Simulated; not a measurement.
**Two states of CrClO**

```xyz
6
Lattice="3.7182 -0.0832 0.0095 -0.0696 2.9566 0.0372 0.0205 0.0963 7.9052" Properties=species:S:1:pos:R:3 pbc="T T T"
Cr    1.0361    0.7889    0.8343
Cr    2.8222    2.1430    7.1868
O     0.7878    2.5075    7.7941
O     2.7227    0.6956    0.4808
Cl    0.9067    2.2444    2.6981
Cl    2.8475    0.9033    5.4013
```

Level: PBE, with U_eff = 1.45 eV on Cr d, U_eff = 3.29 eV on O p (all-electron-ortho-atomic projectors); 420 eV; 5×6×3 (shifted by 0.5, 0, 0.5 steps) mesh; gaussian occupations (width 0.0189 eV); the program, fixed geometry.

State A: Cr1 down, Cr2 up (collinear spin). State B: Cr1 up, Cr2 up (collinear spin).

Question: Which state is lower, and how do they differ?

Answer: State A is lower by 19.0 meV an atom at zero smearing.

```
state  free energy (meV/atom)  largest moment in a small sphere (μB)  net moment (μB/cell)  gap on mesh (eV)  pressure (GPa)  largest force (eV/Å)
    A                     0.0                                   2.12                  0.00              1.27            30.5                  9.58
    B                    19.0                                   2.27                  6.00              1.17            31.9                  9.99
```

Origin: a cell with some sites substituted, so it need not be a known compound. Caveats: an odd or shifted mesh can miss the band edges, so this level's true gap may be smaller; atoms or cell far from equilibrium.

Of two timed runs behind this (inputs of 6 atoms), the shorter took 88 s of wall time and the longer 90 s, on one thread (processor not recorded). The program was a development build.
